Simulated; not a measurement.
input.yaml

```yaml
crystal:
  lattice:
    - [-1.9409803353, 1.9409803353, 1.9409803353]
    - [1.9409803353, -1.9409803353, 1.9409803353]
    - [1.9409803353, 1.9409803353, -1.9409803353]
  atoms:
    - { symbol: Yb, position: [0.0, 0.0, 0.0] }
hamiltonian:
  xc: pbesol
  pseudopotentials:
    kind: paw
    paw:
      Yb: "pseudopotentials/Yb.paw"
basis:
  ecutwfc: 420
  fft_grid_basis: typed
kpoints:
  mp_grid: { grid: [13, 13, 13], shift: [0, 0, 0] }
magnetization:
  spin_polarized: false
scf:
  occupations: { method: fermi_dirac, width: 0.1 }
  lower_state_search: "off"
output:
  stress: true
  write_density: true
  write_potential: true
  elf: true
  volumetric_format: npy
```

Output

```
Warning: the record states the generating functional pbe (its physics header spells it `PBE`), which answers neither for hamiltonian.xc's functional nor for the pbesol family's — results may be inconsistent (PPs are generated against a specific XC)
Engine: dft, x86_64-unknown-linux-gnu
Pseudopotentials: kind: paw
Pseudopotential: Yb, paw, valence charge 24, recommended cutoff 420 eV (normal) 
Functional definition: PBEsol
  exchange = pbesol_x
  correlation = pbesol_c
Crystal: 1 atoms, lattice volume = 29.250 Å³
Basis set: ecut = 420 eV, 603 PW (Γ)
Bands: 16, of which v1, the nominal top of the filled ones, is band 12 counted from 1 (11 counted from 0)
Symmetry: 48 space group operations
Space group: Im-3m (ITA 229), of the structure as read, at distance tolerance 3.1e-5 Å
k-points: 84 of 2197
Non-local potential: Yb, projectors of the file, l = 0: 3, l = 1: 2, l = 2: 2, l = 3: 3
PAW form: soft (Blöchl's): semilocal exchange-correlation on the pseudo side does not see the compensation charge
PAW frozen core: Yb, regenerated for the run's functional, and the local potential with it (the file was generated under x = pbe(κ = 0.804, μ = 0.2195149727645171), c = pbe(β = 0.06672455060314922))
PAW one-centre angular grid: Yb, 590 points (default); XC on 64 Gauss nodes
Initial density: superposition of atomic densities (neutral atoms: chi_scale 0, normalization atom), corrected by the library's trained network
Initial wavefunctions: pseudopotential atomic-orbital guess
Functional: x = pbesol(κ = 0.804, μ = 0.12345679012345678), c = pbesol(β = 0.046)
SCF iter   1: F=—  HF=-13676.540929 eV  |F-HF|=—  |Δ(HF+E_count)|=         —  Δρ=2.48e-3  dr2=7.45e-4  ethr=1.77e-3  ⟨swp⟩=5.5  Hψ=6934  notcnv=0
SCF iter   2: F=—  HF=-13676.538699 eV  |F-HF|=—  |Δ(HF+E_count)|=   2.23e-3  Δρ=9.82e-4  dr2=8.30e-5  ethr=3.10e-6  ⟨swp⟩=3.2  Hψ=3599  notcnv=0
SCF iter   3: F=—  HF=-13676.538576 eV  |F-HF|=—  |Δ(HF+E_count)|=   1.23e-4  Δρ=4.78e-4  dr2=3.92e-5  ethr=3.46e-7  ⟨swp⟩=2.2  Hψ=1609  notcnv=0
SCF iter   4: F=—  HF=-13676.538554 eV  |F-HF|=—  |Δ(HF+E_count)|=   2.25e-5  Δρ=1.14e-4  dr2=5.51e-6  ethr=1.63e-7  ⟨swp⟩=2.0  Hψ=2355  notcnv=0
SCF iter   5: F=—  HF=-13676.538557 eV  |F-HF|=—  |Δ(HF+E_count)|=   3.07e-6  Δρ=3.83e-5  dr2=5.43e-7  ethr=2.30e-8  ⟨swp⟩=2.4  Hψ=2330  notcnv=0
SCF iter   6: F=-13676.538556 eV  HF=-13676.538556 eV  |F-HF|=4.35e-9  |Δ(HF+E_count)|=   4.18e-7  Δρ=1.05e-5  dr2=2.37e-8  ethr=4.17e-10  ⟨swp⟩=12.9  Hψ=13230  notcnv=0
SCF 1 converged in 6 iterations: F = -13676.538556 eV  dr2 = 2.37e-8
  Residual-converged pass: ⟨swp⟩=1.1  Hψ=1691  notcnv=0  max |occ|·‖R‖ = 7.0e-9 eV (tolerance 1.0e-8 eV)  dr2=2.37e-8  dr2_onsite=7.65e-9  max |Δocc| = 1.7e-11
SCF converged after 6 iterations
Free energy (F): -13676.538556 eV
Harris-Foulkes:  -13676.538556 eV  (|F-HF|=4.35e-9)
Internal energy: -13676.468567 eV  (E = F + TS)
E sigma→0 (E₀):  -13676.503562 eV
Entropy (-TS):   -0.069989 eV (-69.989 meV/atom)
Fermi energy:    13.273586 eV
--- Per-component energies (eV) ---
  E_band       = 60.905722
  E_kinetic    = 359.343575
  E_local      = -5839.213804  (includes V_loc(G=0)·N_el)
  E_nonlocal   = 548.280563
  E_hartree    = 2538.822179
  E_xc         = -163.729997
  E_vxc        = -204.964686  (∫ρ·V_xc dr)
  E_paw        = -7233.307829  (= ΣΔE_a)
  E_vpaw       = 119.813692  (= ΣTr[D̂ρ^β])
  E_aug_tail   = 0.000002  (compensation charges beyond the density's cutoff)
  E_ewald      = -3887.792450
  E_core_change = 1.129194  (= ΣΔE_core)
  E_smearing   = -0.069989  (= −TS)
  E_closure    = 0.000000  (closes the sum)
  Σ components = -13676.538556   (vs F -13676.538556, Δ=0.00e0)
--- Stress (GPa, compression-positive) ---
        2.273126      -0.000000       0.000000
        0.000000       2.273126      -0.000000
       -0.000000       0.000000       2.273126
  P = ⅓ Tr σ = 2.2731 GPa (22.731 kbar)
--- Band table (eV; the first three rows and the last of 84) ---
  k-point 0: bands = ["-38.2903", "-10.3077", "-10.3077", "-10.3077", "7.6853", "12.6262", "12.6262", "12.6262", "12.8191", "12.8191", "12.8191", "12.8615", "16.3556", "16.3556", "16.3556", "18.6694"]
  k-point 1: bands = ["-38.2876", "-10.3488", "-10.3202", "-10.3079", "7.8675", "12.6263", "12.6286", "12.6316", "12.8118", "12.8154", "12.8156", "12.8506", "16.2083", "16.2787", "16.5501", "18.4342"]
  k-point 2: bands = ["-38.2802", "-10.4609", "-10.3548", "-10.3086", "8.3889", "12.6275", "12.6343", "12.6476", "12.7929", "12.7944", "12.8075", "12.8369", "15.8360", "15.9310", "17.1167", "18.1600"]
  k-point 83: bands = ["-38.2094", "-10.7715", "-10.7640", "-10.7640", "12.2929", "12.3068", "12.6396", "12.7010", "12.7015", "12.7015", "12.8268", "12.8268", "12.8535", "19.3197", "19.3197", "19.4939"]
```

Command:

```sh
dft run input.yaml --threads 2 --pin off --max-ram 5120MiB --backend cpu --events-out ev --progress --plain --runs-dir out
```

On 2 threads of Intel(R) Xeon(R) 6975P-C (Granite Rapids) (shared host) this took about 1.1 s of wall time and 1.8 s of CPU time.
